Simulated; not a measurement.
# What DFT gives for ZrIr2

```yaml
crystal:
  lattice:
    - [0.00000, 3.59962, 3.59962]
    - [3.59962, 0.00000, 3.59962]
    - [3.59962, 3.59962, 0.00000]
  atoms:
    - { symbol: Zr, position: [0.00000, 0.00000, 0.00000] }
    - { symbol: Zr, position: [0.25000, 0.25000, 0.25000] }
    - { symbol: Ir, position: [0.62500, 0.62500, 0.62500] }
    - { symbol: Ir, position: [0.12500, 0.62500, 0.62500] }
    - { symbol: Ir, position: [0.62500, 0.62500, 0.12500] }
    - { symbol: Ir, position: [0.62500, 0.12500, 0.62500] }
```

Method: PBE, no spin polarisation; PAW, plane waves to 420 eV, 8×8×8 Γ-centred mesh, fermi-dirac occupations (width 0.1 eV), atoms fixed.

Task: Is the cell too large or too small?

Result: The pressure is 28.2 GPa (compression positive), so with the atoms held at these fractions the cell would first expand.

Task: Is it stable against the elements?

Result: -0.57 eV an atom against the elements' usual phases (free molecules for gases, crystals otherwise, with no correction for O₂ or N₂), so it is bound against them; other compounds may still compete. Relaxing would lower it.

Task: Is there a gap?

Result: It is a metal, with about 5.2 states/eV a cell as the mean within 0.25 eV of the Fermi level, mostly Ir d (52 %) and Zr d (35 %).

Task: Describe some of the short contacts.

Result: Ir–Ir at 2.55 Å: least valence density 0.60 e/Å³ and ELF 0.36 there. Zr–Ir at 2.98 Å: least valence density 0.26 e/Å³ and ELF 0.19 there. Zr–Zr at 3.12 Å: least valence density 0.15 e/Å³ and ELF 0.11 there. These are pseudo-fields; inside the PAW spheres they differ from the all-electron ones.

Task: How is the charge shared?

Result: Bader charges in e: Zr +1.59, Ir -0.79. In the mean Zr gives up most and Ir takes most.

Origin: a known structure type with other elements, at an estimated volume, so it need not be a known compound. Caveats: atoms or cell far from equilibrium.

The run behind this (6 atoms in its input) took 44 s on one thread (processor not recorded). The program was a development build.
